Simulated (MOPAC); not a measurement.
# PM7 on InGaN2: a test of settings

Which settings matter? One reference run, then one change at a time; some changes are unwise on purpose.

Computed with MOPAC 23.2.5 (PM7, atoms fixed, no spin polarisation, unless a step's input says otherwise).

## Step 1: The system as given

Symmetry: P-4m2, No. 115, tetragonal system. The conventional cell has a = 3.340 Å, b = 3.340 Å, c = 4.792 Å, α = 90.00°, β = 90.00°, γ = 90.00°. Ga (site symmetry -4m2) is surrounded by 4 N at 1.97 Å. Around N (site symmetry 2mm) lie 2 Ga at 1.97 Å and 2 In at 2.14 Å. Around In (site symmetry -4m2) lie 4 N at 2.14 Å.

Structure file:

```
CELL_PARAMETERS angstrom
3.34001 0.00000 0.00000
0.00000 3.34001 0.00000
0.00000 0.00000 4.79178
ATOMIC_POSITIONS crystal
Ga 0.00000 0.00000 0.00000
N 0.00000 0.50000 0.21988
In 0.50000 0.50000 0.50000
N 0.50000 0.00000 0.78012
```

The structure type (ordered alloy on zincblende lattice) is imposed and need not be the compound's stable one.

## Step 2: The reference run

The gap of PM6 and PM7 is a difference of Hartree-Fock-like orbital energies, with no screening; it often comes out too large, and it hangs on the parameters.

Contents of run.mop:

```
PM7 1SCF GRADIENTS AUX(PRECISION=6) THREADS=1
crystal as a cluster of 3x3x2 conventional cells

Ga 0.000000 1 0.000000 1 0.000000 1
N 0.000000 1 1.670003 1 1.053628 1
In 1.670003 1 1.670003 1 2.395890 1
N 1.670003 1 0.000000 1 3.738152 1
Ga 0.000000 1 0.000000 1 4.791779 1
N 0.000000 1 1.670003 1 5.845407 1
In 1.670003 1 1.670003 1 7.187669 1
N 1.670003 1 0.000000 1 8.529931 1
Ga 0.000000 1 3.340006 1 0.000000 1
N 0.000000 1 5.010009 1 1.053628 1
In 1.670003 1 5.010009 1 2.395890 1
N 1.670003 1 3.340006 1 3.738152 1
Ga 0.000000 1 3.340006 1 4.791779 1
N 0.000000 1 5.010009 1 5.845407 1
In 1.670003 1 5.010009 1 7.187669 1
N 1.670003 1 3.340006 1 8.529931 1
Ga 0.000000 1 6.680011 1 0.000000 1
N 0.000000 1 8.350014 1 1.053628 1
In 1.670003 1 8.350014 1 2.395890 1
N 1.670003 1 6.680011 1 3.738152 1
Ga 0.000000 1 6.680011 1 4.791779 1
N 0.000000 1 8.350014 1 5.845407 1
In 1.670003 1 8.350014 1 7.187669 1
N 1.670003 1 6.680011 1 8.529931 1
Ga 3.340006 1 0.000000 1 0.000000 1
N 3.340006 1 1.670003 1 1.053628 1
In 5.010009 1 1.670003 1 2.395890 1
N 5.010009 1 0.000000 1 3.738152 1
Ga 3.340006 1 0.000000 1 4.791779 1
N 3.340006 1 1.670003 1 5.845407 1
In 5.010009 1 1.670003 1 7.187669 1
N 5.010009 1 0.000000 1 8.529931 1
Ga 3.340006 1 3.340006 1 0.000000 1
N 3.340006 1 5.010009 1 1.053628 1
In 5.010009 1 5.010009 1 2.395890 1
N 5.010009 1 3.340006 1 3.738152 1
Ga 3.340006 1 3.340006 1 4.791779 1
N 3.340006 1 5.010009 1 5.845407 1
In 5.010009 1 5.010009 1 7.187669 1
N 5.010009 1 3.340006 1 8.529931 1
Ga 3.340006 1 6.680011 1 0.000000 1
N 3.340006 1 8.350014 1 1.053628 1
In 5.010009 1 8.350014 1 2.395890 1
N 5.010009 1 6.680011 1 3.738152 1
Ga 3.340006 1 6.680011 1 4.791779 1
N 3.340006 1 8.350014 1 5.845407 1
In 5.010009 1 8.350014 1 7.187669 1
N 5.010009 1 6.680011 1 8.529931 1
Ga 6.680011 1 0.000000 1 0.000000 1
N 6.680011 1 1.670003 1 1.053628 1
In 8.350014 1 1.670003 1 2.395890 1
N 8.350014 1 0.000000 1 3.738152 1
Ga 6.680011 1 0.000000 1 4.791779 1
N 6.680011 1 1.670003 1 5.845407 1
In 8.350014 1 1.670003 1 7.187669 1
N 8.350014 1 0.000000 1 8.529931 1
Ga 6.680011 1 3.340006 1 0.000000 1
N 6.680011 1 5.010009 1 1.053628 1
In 8.350014 1 5.010009 1 2.395890 1
N 8.350014 1 3.340006 1 3.738152 1
Ga 6.680011 1 3.340006 1 4.791779 1
N 6.680011 1 5.010009 1 5.845407 1
In 8.350014 1 5.010009 1 7.187669 1
N 8.350014 1 3.340006 1 8.529931 1
Ga 6.680011 1 6.680011 1 0.000000 1
N 6.680011 1 8.350014 1 1.053628 1
In 8.350014 1 8.350014 1 2.395890 1
N 8.350014 1 6.680011 1 3.738152 1
Ga 6.680011 1 6.680011 1 4.791779 1
N 6.680011 1 8.350014 1 5.845407 1
In 8.350014 1 8.350014 1 7.187669 1
N 8.350014 1 6.680011 1 8.529931 1
Tv 10.020017 1 0.000000 1 0.000000 1
Tv 0.000000 1 10.020017 1 0.000000 1
Tv 0.000000 1 0.000000 1 9.583559 1
```

Started as:

```console
$ mopac run.mop
```

Output, shortened:

```text
[...]
           Empirical Formula: N36 Ga18 In18  =    72 atoms
[...]
     SCF FIELD WAS ACHIEVED
[...]
                                                       MOPAC v23.2.5 Linux
          FINAL HEAT OF FORMATION =       -430.85261 KCAL/MOL =   -1802.68730 KJ/MOL
          H.o.F. per unit cell    =        -23.93626 KCAL, for 18 unit cells, unit cell = N2 Ga1 In1
          GRADIENT NORM           =        259.78412          =       30.61585 PER ATOM
          IONIZATION POTENTIAL    =          7.451334 EV
          HOMO LUMO ENERGIES (EV) =         -7.451 -0.932
          NO. OF FILLED LEVELS    =        144
          MOLECULAR WEIGHT        =       3826.2312         POINT GROUP:  C1
          VOLUME OF UNIT CELL     =        962.196 CUBIC ANGSTROMS
          DENSITY                 =          6.603 GRAMS/CC
                              A   =         10.020 ANGSTROMS
                              B   =         10.020 ANGSTROMS
                              C   =          9.584 ANGSTROMS
[...]
                             CARTESIAN COORDINATES
   1   Ga        0.000000000     0.000000000     0.000000000
   2    N        0.000000000     1.670003000     1.053628000
   3   In        1.670003000     1.670003000     2.395890000
   4    N        1.670003000     0.000000000     3.738152000
   5   Ga        0.000000000     0.000000000     4.791779000
   6    N        0.000000000     1.670003000     5.845407000
   7   In        1.670003000     1.670003000     7.187669000
   8    N        1.670003000     0.000000000     8.529931000
   9   Ga        0.000000000     3.340006000     0.000000000
  10    N        0.000000000     5.010009000     1.053628000
  11   In        1.670003000     5.010009000     2.395890000
  12    N        1.670003000     3.340006000     3.738152000
  13   Ga        0.000000000     3.340006000     4.791779000
[...]
              NET ATOMIC CHARGES AND DIPOLE CONTRIBUTIONS
  ATOM NO.   TYPE          CHARGE      No. of ELECS.   s-Pop       p-Pop
    1         Ga           0.712968        2.2870     0.97163     1.31540
    2          N          -0.760451        5.7605     1.67712     4.08333
    3         In           0.807689        2.1923     0.47345     1.71886
    4          N          -0.760418        5.7604     1.67713     4.08329
    5         Ga           0.712942        2.2871     0.97161     1.31545
    6          N          -0.760467        5.7605     1.67711     4.08335
    7         In           0.807691        2.1923     0.47347     1.71884
    8          N          -0.760500        5.7605     1.67711     4.08339
    9         Ga           0.712917        2.2871     0.97165     1.31544
   10          N          -0.760241        5.7602     1.67722     4.08303
   11         In           0.807644        2.1924     0.47351     1.71884
   12          N          -0.760313        5.7603     1.67714     4.08317
[...]
 * JOB ENDED NORMALLY *
[...]
```

Wall time 2.6 s (1 thread of Arm Neoverse V2, shared host); peak memory 0.025 GiB.

Gap 6.52 eV. The 72 atoms of the cluster fold only a few k-points onto the zone centre, so gap and energy may not be converged in the cluster's size.

## Step 3: Change: method = RM1

run.mop, as its differences from that of step 2:

```diff
@@ -1,2 +1,2 @@
-PM7 1SCF GRADIENTS AUX(PRECISION=6) THREADS=1
+RM1 1SCF GRADIENTS AUX(PRECISION=6) THREADS=1
 crystal as a cluster of 3x3x2 conventional cells
```

Started as:

```console
$ mopac run.mop
```

Output:

```text
[... start of the log left out ...]
    65        Ga          6.6800      6.6800      0.0000
    66         N          6.6800      8.3500      1.0536
    67        In          8.3500      8.3500      2.3959
    68         N          8.3500      6.6800      3.7382
    69        Ga          6.6800      6.6800      4.7918
    70         N          6.6800      8.3500      5.8454
    71        In          8.3500      8.3500      7.1877
    72         N          8.3500      6.6800      8.5299

  N: (RM1): G.B. ROCHA, R.O. FREIRE, A.M.SIMAS, J.J.P. STEWART, J. COMP. CHEM. 27, 1101 (2006)
 DATA ARE NOT AVAILABLE FOR ELEMENT NO. 31
 DATA ARE NOT AVAILABLE FOR ELEMENT NO. 49

          SOME ELEMENTS HAVE BEEN SPECIFIED FOR WHICH
          NO PARAMETERS ARE AVAILABLE.  CALCULATION STOPPED.

          Parameters for some elements are missing

           Empirical Formula: N36 Ga18 In18  =    72 atoms

 ******************************************************************************
 *                                                                            *
 *     Error and normal termination messages reported in this calculation     *
 *                                                                            *
 * Parameters for some elements are missing                                   *
 * JOB ENDED NORMALLY                                                         *
 *                                                                            *
 ******************************************************************************

 TOTAL JOB TIME:             0.00 SECONDS

 == MOPAC DONE ==
```

It took 0.04 s on 1 thread of Arm Neoverse V2, shared host; peak memory 0.013 GiB.

The program refused the job: «Parameters for some elements are missing».

## Step 4: Change: method = AM1

run.mop, as its differences from that of step 3:

```diff
@@ -1,2 +1,2 @@
-RM1 1SCF GRADIENTS AUX(PRECISION=6) THREADS=1
+AM1 1SCF GRADIENTS AUX(PRECISION=6) THREADS=1
 crystal as a cluster of 3x3x2 conventional cells
```

Started as:

```console
$ mopac run.mop
```

Output, shortened:

```text
[...]
           Empirical Formula: N36 Ga18 In18  =    72 atoms
[...]
     SCF FIELD WAS ACHIEVED
[...]
                                                       MOPAC v23.2.5 Linux
          FINAL HEAT OF FORMATION =        345.69587 KCAL/MOL =    1446.39153 KJ/MOL
          H.o.F. per unit cell    =         19.20533 KCAL, for 18 unit cells, unit cell = N2 Ga1 In1
          GRADIENT NORM           =        374.98246          =       44.19211 PER ATOM
          IONIZATION POTENTIAL    =          8.326222 EV
          HOMO LUMO ENERGIES (EV) =         -8.326 -2.101
          NO. OF FILLED LEVELS    =        144
          MOLECULAR WEIGHT        =       3826.2312         POINT GROUP:  C1
          VOLUME OF UNIT CELL     =        962.196 CUBIC ANGSTROMS
          DENSITY                 =          6.603 GRAMS/CC
                              A   =         10.020 ANGSTROMS
                              B   =         10.020 ANGSTROMS
                              C   =          9.584 ANGSTROMS
[...]
              NET ATOMIC CHARGES AND DIPOLE CONTRIBUTIONS
  ATOM NO.   TYPE          CHARGE      No. of ELECS.   s-Pop       p-Pop
    1         Ga           0.673705        2.3263     0.21817     2.10813
    2          N          -0.446375        5.4464     1.58843     3.85795
    3         In           0.218160        2.7818     1.05838     1.72346
    4          N          -0.446061        5.4461     1.58874     3.85732
    5         Ga           0.673509        2.3265     0.21787     2.10863
    6          N          -0.446108        5.4461     1.58872     3.85739
    7         In           0.218207        2.7818     1.05837     1.72342
    8          N          -0.446422        5.4464     1.58841     3.85801
    9         Ga           0.673702        2.3263     0.21829     2.10801
   10          N          -0.445684        5.4457     1.58855     3.85714
   11         In           0.217015        2.7830     1.05860     1.72438
   12          N          -0.445486        5.4455     1.58888     3.85661
[...]
 * JOB ENDED NORMALLY *
[...]
```

It took 3.9 s on 1 thread of Arm Neoverse V2, shared host; peak memory 0.026 GiB.

Totals of another method or basis aren't compared here.

## Step 5: Change: method = PM6-ORG

run.mop, as its differences from that of step 4:

```diff
@@ -1,2 +1,2 @@
-AM1 1SCF GRADIENTS AUX(PRECISION=6) THREADS=1
+PM6-ORG 1SCF GRADIENTS AUX(PRECISION=6) THREADS=1
 crystal as a cluster of 3x3x2 conventional cells
```

Started as:

```console
$ mopac run.mop
```

Output:

```text
[... start of the log left out ...]
    61        Ga          6.6800      3.3400      4.7918
    62         N          6.6800      5.0100      5.8454
    63        In          8.3500      5.0100      7.1877
    64         N          8.3500      3.3400      8.5299
    65        Ga          6.6800      6.6800      0.0000
    66         N          6.6800      8.3500      1.0536
    67        In          8.3500      8.3500      2.3959
    68         N          8.3500      6.6800      3.7382
    69        Ga          6.6800      6.6800      4.7918
    70         N          6.6800      8.3500      5.8454
    71        In          8.3500      8.3500      7.1877
    72         N          8.3500      6.6800      8.5299

          DATA ARE NOT AVAILABLE FOR ELEMENT NO. 31
          DATA ARE NOT AVAILABLE FOR ELEMENT NO. 49

          Parameters for some elements are missing

           Empirical Formula: N36 Ga18 In18  =    72 atoms

 ******************************************************************************
 *                                                                            *
 *     Error and normal termination messages reported in this calculation     *
 *                                                                            *
 * Parameters for some elements are missing                                   *
 * JOB ENDED NORMALLY                                                         *
 *                                                                            *
 ******************************************************************************

 TOTAL JOB TIME:             0.00 SECONDS

 == MOPAC DONE ==
```

It took 0.04 s on 1 thread of Arm Neoverse V2, shared host; peak memory 0.013 GiB.

The program refused the job: «Parameters for some elements are missing».

## Step 6: Change: CUTOFP = 10

run.mop, as its differences from that of step 5:

```diff
@@ -1,2 +1,2 @@
-PM6-ORG 1SCF GRADIENTS AUX(PRECISION=6) THREADS=1
+PM7 1SCF CUTOFP=10 GRADIENTS AUX(PRECISION=6) THREADS=1
 crystal as a cluster of 3x3x2 conventional cells
```

Started as:

```console
$ mopac run.mop
```

Output, shortened:

```text
[...]
           Empirical Formula: N36 Ga18 In18  =    72 atoms
[...]
     SCF FIELD WAS ACHIEVED
[...]
                                                       MOPAC v23.2.5 Linux
          FINAL HEAT OF FORMATION =       -405.28754 KCAL/MOL =   -1695.72309 KJ/MOL
          H.o.F. per unit cell    =        -22.51597 KCAL, for 18 unit cells, unit cell = N2 Ga1 In1
          GRADIENT NORM           =        224.18613          =       26.42059 PER ATOM
          IONIZATION POTENTIAL    =          7.469211 EV
          HOMO LUMO ENERGIES (EV) =         -7.469 -0.969
          NO. OF FILLED LEVELS    =        144
          MOLECULAR WEIGHT        =       3826.2312         POINT GROUP:  C1
          VOLUME OF UNIT CELL     =        962.196 CUBIC ANGSTROMS
          DENSITY                 =          6.603 GRAMS/CC
                              A   =         10.020 ANGSTROMS
                              B   =         10.020 ANGSTROMS
                              C   =          9.584 ANGSTROMS
[...]
              NET ATOMIC CHARGES AND DIPOLE CONTRIBUTIONS
  ATOM NO.   TYPE          CHARGE      No. of ELECS.   s-Pop       p-Pop
    1         Ga           0.704897        2.2951     0.97300     1.32210
    2          N          -0.749057        5.7491     1.67603     4.07303
    3         In           0.793032        2.2070     0.47676     1.73020
    4          N          -0.749028        5.7490     1.67603     4.07299
    5         Ga           0.704868        2.2951     0.97298     1.32215
    6          N          -0.749072        5.7491     1.67602     4.07305
    7         In           0.793040        2.2070     0.47679     1.73017
    8          N          -0.749101        5.7491     1.67601     4.07309
    9         Ga           0.704839        2.2952     0.97302     1.32214
   10          N          -0.748867        5.7489     1.67612     4.07274
   11         In           0.792975        2.2070     0.47683     1.73019
   12          N          -0.748931        5.7489     1.67604     4.07289
[...]
 * JOB ENDED NORMALLY *
[...]
```

It took 0.85 s on 1 thread of Arm Neoverse V2, shared host; peak memory 0.021 GiB.

Against the reference run the gap moves by -0.02 eV and the energy by +15.4 meV/atom.

## Step 7: Change: method = PM8

run.mop, as its differences from that of step 6:

```diff
@@ -1,2 +1,2 @@
-PM7 1SCF CUTOFP=10 GRADIENTS AUX(PRECISION=6) THREADS=1
+PM8 1SCF GRADIENTS AUX(PRECISION=6) THREADS=1
 crystal as a cluster of 3x3x2 conventional cells
```

Started as:

```console
$ mopac run.mop
```

Output:

```text
[... start of the log left out ...]
    65        Ga          6.6800      6.6800      0.0000
    66         N          6.6800      8.3500      1.0536
    67        In          8.3500      8.3500      2.3959
    68         N          8.3500      6.6800      3.7382
    69        Ga          6.6800      6.6800      4.7918
    70         N          6.6800      8.3500      5.8454
    71        In          8.3500      8.3500      7.1877
    72         N          8.3500      6.6800      8.5299

 DATA ARE NOT AVAILABLE FOR ELEMENT NO.  7
 DATA ARE NOT AVAILABLE FOR ELEMENT NO. 31
 DATA ARE NOT AVAILABLE FOR ELEMENT NO. 49

          SOME ELEMENTS HAVE BEEN SPECIFIED FOR WHICH
          NO PARAMETERS ARE AVAILABLE.  CALCULATION STOPPED.

          Parameters for some elements are missing

           Empirical Formula: N36 Ga18 In18  =    72 atoms

 ******************************************************************************
 *                                                                            *
 *     Error and normal termination messages reported in this calculation     *
 *                                                                            *
 * Parameters for some elements are missing                                   *
 * JOB ENDED NORMALLY                                                         *
 *                                                                            *
 ******************************************************************************

 TOTAL JOB TIME:             0.00 SECONDS

 == MOPAC DONE ==
```

It took 0.04 s on 1 thread of Arm Neoverse V2, shared host; peak memory 0.013 GiB.

The program refused the job: «Parameters for some elements are missing».

## Step 8: Change: cluster = 1x1x1

Contents of run.mop:

```
PM7 1SCF GRADIENTS AUX(PRECISION=6) THREADS=1
crystal as a cluster of 1x1x1 conventional cells

Ga 0.000000 1 0.000000 1 0.000000 1
N 0.000000 1 1.670003 1 1.053628 1
In 1.670003 1 1.670003 1 2.395890 1
N 1.670003 1 0.000000 1 3.738152 1
Tv 3.340006 1 0.000000 1 0.000000 1
Tv 0.000000 1 3.340006 1 0.000000 1
Tv 0.000000 1 0.000000 1 4.791779 1
```

Started as:

```console
$ mopac run.mop
```

Output:

```text
[... start of the log left out ...]
     2         N          0.0000      1.6700      1.0536
     3        In          1.6700      1.6700      2.3959
     4         N          1.6700      0.0000      3.7382

 General Reference for PM7:
 "Optimization of Parameters for Semiempirical Methods VI: More Modifications to the
 NDDO Approximations and Re-optimization of Parameters", J. J. P. Stewart, J. Mol. Mod., 1:32, 19 (2013)

           Empirical Formula: N2 Ga In  =     4 atoms

          Translation vector length 1:    3.340 Angstroms
          Translation vector length 2:    3.340 Angstroms
          Translation vector length 3:    4.792 Angstroms

          Distance between faces 2 and 3 is unreasonably small: 3.340 Angstroms, min: 4.000
          Distance between faces 1 and 3 is unreasonably small: 3.340 Angstroms, min: 4.000

          One or more translation vectors are unreasonably small
          To over-ride this safety check, add keyword 'GEO-OK'

 ******************************************************************************
 *                                                                            *
 *     Error and normal termination messages reported in this calculation     *
 *                                                                            *
 * One or more translation vectors are unreasonably small                     *
 * JOB ENDED NORMALLY                                                         *
 *                                                                            *
 ******************************************************************************

 TOTAL JOB TIME:             0.00 SECONDS

 == MOPAC DONE ==
```

Run time: 0.04 s. Hardware: 1 thread of Arm Neoverse V2, shared host; peak memory 0.013 GiB.

The program refused the job.

## Step 9: What moved

| change | ends | gap (eV) | energy (meV/atom) | pressure (GPa) | time |
| --- | --- | --- | --- | --- | --- |
| none | converged | 6.52 | 0 | – | 2.6 s |
| method = RM1 | refused | – | – | – | 0.04 s |
| method = AM1 | converged | -0.29 | – | – | 3.9 s |
| method = PM6-ORG | refused | – | – | – | 0.04 s |
| CUTOFP = 10 | converged | -0.02 | +15.4 | – | 0.85 s |
| method = PM8 | refused | – | – | – | 0.04 s |
| cluster = 1x1x1 | refused | – | – | – | 0.04 s |

The first row holds values, the others changes from it. Keys are the program's: temperature in eV (tblite) or K (CP2K), cutoffs in Ry, CUTOFP in Å. CUTOFP = 10 moves the energy by +15.4 meV/atom. 4 of the 6 changes gave no result. The changed runs test settings; they are no properties of the crystal.
